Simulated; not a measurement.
As: the change of pressure with volume per atom

Results calculated with a development build, not measured. Equation of state of a cubic crystal from periodic Kohn-Sham density functional theory without spin; pressure corrected for the finite basis.

Cell of the first row (space group Pm-3m, No. 221):
```
CELL_PARAMETERS angstrom
2.67460 0.00000 0.00000
0.00000 2.67460 0.00000
0.00000 0.00000 2.67460
ATOMIC_POSITIONS crystal
As 0.00000 0.00000 0.00000
```

Settings of every row: formula As; structure type simple cubic; functional PBE; spin treatment none; k mesh 40x40x40; occupation method fermi-dirac; occupation width 0.061225619 eV; wave cutoff 420 eV; datasets soft-1 PAW; density cutoff ratio 4.

Limits: a cubic model structure, not a phase known at ambient conditions.

```csv
row,volume per atom (Å³),pressure (GPa),energy above lowest point (meV/atom)
1,19.133,5.58,20.38
2,19.54,3.54,8.84
3,19.947,1.71,2.21
4,20.355,?,?
5,20.762,-1.42,1.76
6,21.169,-2.754,7.09
7,21.576,-3.955,15.64
```

Question: what pressure should row 4 give?

Worked fit of pressure. Take u = (V_r/V)^(2/3) − 1 with V_r = 20.355 Å³ an atom, which is twice the finite (Eulerian) strain; such expansions in the strain, on which the Birch-Murnaghan equation of state is built, carry the rest volume and the bulk modulus. The shown rows have u = 0.04214, 0.02762, 0.01359, -0.01311, -0.0258, -0.03809. Least squares give pressure = 0.0599 + 117 × u + 317.41 × u² + 346 × u³ GPa; a parabola predicts inner rows, each left out in turn, worse (root mean square 0.0078 against 0.0013 GPa). The rows lie off it by 0.000, -0.001, 0.001, 0.000, -0.001, 0.000. The pressure vanishes at u = -0.0005, or V = 20.37 Å³ an atom, and there the bulk modulus at fixed shape and fractions is B = −V dP/dV = (2/3)(1 + u) dP/du = 77.7 GPa. The withheld row has u = 0, so the fit gives 0.0599 + 117 × (0) + 317.41 × (0)² + 346 × (0)³ = 0.060 GPa.

The calculation gave 0.062 GPa. The fit lies 0.002 GPa (3.2 % of the value, 0.021 % of the column's range) below it; its largest miss of a shown row is 0.001 GPa.

The other values of row 4: energy above lowest point 0 meV/atom.
